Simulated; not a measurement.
A crystal relaxed with r2SCAN in a plane-wave code has space group R3m:H (No. 160) and a = 3.556 Å, c = 34.835 Å.

| atom | site | x | y | z |
| --- | --- | --- | --- | --- |
| Xx | 3a | 0.6667 | 0.3333 | 0.3316 |
| Xx | 3a | 0.0000 | 0.0000 | 0.2530 |
| Sb | 3a | 0.3333 | 0.6667 | 0.1686 |
| Sb | 3a | 0.6667 | 0.3333 | 0.0806 |
| B | 3a | 0.0000 | 0.0000 | 0.3125 |
| B | 3a | 0.3333 | 0.6667 | 0.2341 |
| B | 3a | 0.6667 | 0.3333 | 0.1454 |
| B | 3a | 0.0000 | 0.0000 | 0.0574 |

r2SCAN gives an indirect gap of 0.81 eV, from Γ to k = (0.195, -0.214, -0.214); the least direct gap is 1.30 eV at Γ. With HSE06 the valence top lies at Γ and the conduction bottom at k = (0.195, -0.214, -0.214), 1.23 eV higher; the smallest vertical gap, at Γ, is 1.85 eV. With PBE0 the valence top lies at Γ and the conduction bottom at k = (0.195, -0.214, -0.214), 1.89 eV higher; the smallest vertical gap, at Γ, is 2.51 eV. Meshes: r2SCAN 8×8×8, HSE06 6×6×6, PBE0 6×6×6.

**Question.** Which element is Xx?
A. Bi
B. N
C. P
D. As

**Answer.** D. Xx is As: an ordered 8-atom cell of B₂SbAs on the zincblende lattice (R3m). Around As lie 4 B at 2.06–2.16 Å; around As lie 4 B at 2.07–2.16 Å; around Sb lie 4 B at 2.21–2.28 Å; around Sb lie 4 B at 2.21–2.26 Å; around B lie 4 As at 2.07–2.16 Å; around B lie 3 As at 2.16 Å and 1 Sb at 2.28 Å; around B lie 4 Sb at 2.21–2.26 Å; around B lie 1 As at 2.06 Å and 3 Sb at 2.21 Å.

The cell comes from a prototype generator: it can be a known phase or a hypothetical one. Spin polarisation is off.

No spin-orbit coupling is included; it can move band edges with weight on the heavy atoms by tenths of an eV.

Where an edge lies off the special points, it is a point of the mesh or the k point where a search put PBE's edge or least direct gap, reused for the other functionals, whose own edges may lie a little apart.

Coordinates of k points refer to the reciprocal vectors of the primitive cell of the runs.

Wall time of the runs with 8 atoms in the input: PBE band structure, 13 s; r2SCAN single point, 24 s; PBE relaxation, 53 s; r2SCAN relaxation, 64 s; HSE06 single point, 7.8 min; PBE0 single point, 8.7 min. They ran on 4 threads of Arm Neoverse V2. Launch command: `dft run input.yaml --threads 4 --pin off --max-ram 6451MiB --backend cpu --events-out ev --progress --plain --runs-dir out`. The times give a sense of scale, and aren't a controlled comparison. The hosts were shared, so the times are rough. The program was a development build.
